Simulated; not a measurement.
# A Ti vacancy and an O vacancy, 6.84 Å apart on the ideal sites in rutile TiO2, 70 atoms, charge 0

All numbers come from an electronic-structure code (PAW, plane waves, no spin–orbit coupling) at the single k point (¼, ¼, ¼) without its symmetry partners. The atoms were relaxed with PBEsol in a fixed cell; other functionals are single points on those atoms unless said otherwise. The valence top and gap of the host come from its small cell on a dense mesh, with the band extrema sought between the mesh points, lined up by the mean potential, PBEsol gap 1.87 eV, r²SCAN gap 2.24 eV.

Cell: a = 9.183 Å, b = 9.183 Å, c = 8.817 Å, α = 90.00°, β = 90.00°, γ = 90.00°.

Nearest atoms after relaxation, from the placed atom (for vacancies from the middle of the vacant sites): Ti at 0.92 Å, O at 1.32 Å, O at 1.67 Å, O at 1.67 Å, Ti at 2.23 Å, O at 2.62 Å, O at 2.63 Å, O at 2.64 Å.

Chemical potentials μ are those of reference phases of the elements at zero temperature by the same functional (the usual solids, diamond for C, grey Sn, and the molecules H2, N2, O2, F2, Cl2, Br2 and S8).

```tsv
functional	E(defect) − E(host) − Σ nμ + q·E_VBM (eV)	monopole (eV)	alignment (eV)	formation energy at E_F = VBM (eV)	moment (μB)	wall time, shared host
PBEsol	14.03	0.00	0.00	14.03	0.0	23 s on NVIDIA GB300 (relaxation)
r²SCAN	15.40	0.00	0.00	15.40	0.0	12 s on NVIDIA GB300
```

r²SCAN one-electron levels near the gap (the ten most localised at most), from the host's valence top:

| level (eV) | spin | filling | atoms sharing it | element of the atom with most weight |
| --- | --- | --- | --- | --- |
| 2.35 | up | 0.00 | 12.6 | Ti |
| 2.35 | down | 0.00 | 12.6 | Ti |
| 2.40 | up | 0.00 | 19.1 | Ti |
| 2.40 | down | 0.00 | 19.1 | Ti |

PBEsol tends to spread a hole over several anions where a hybrid would trap it on one, and single points on PBEsol atoms lack that distortion.

All elements are taken at their own reference at once; growth conditions shift these energies, within the limits that competing phases set.

One k point and a cell of this size can leave errors of several tenths of an eV in such numbers.
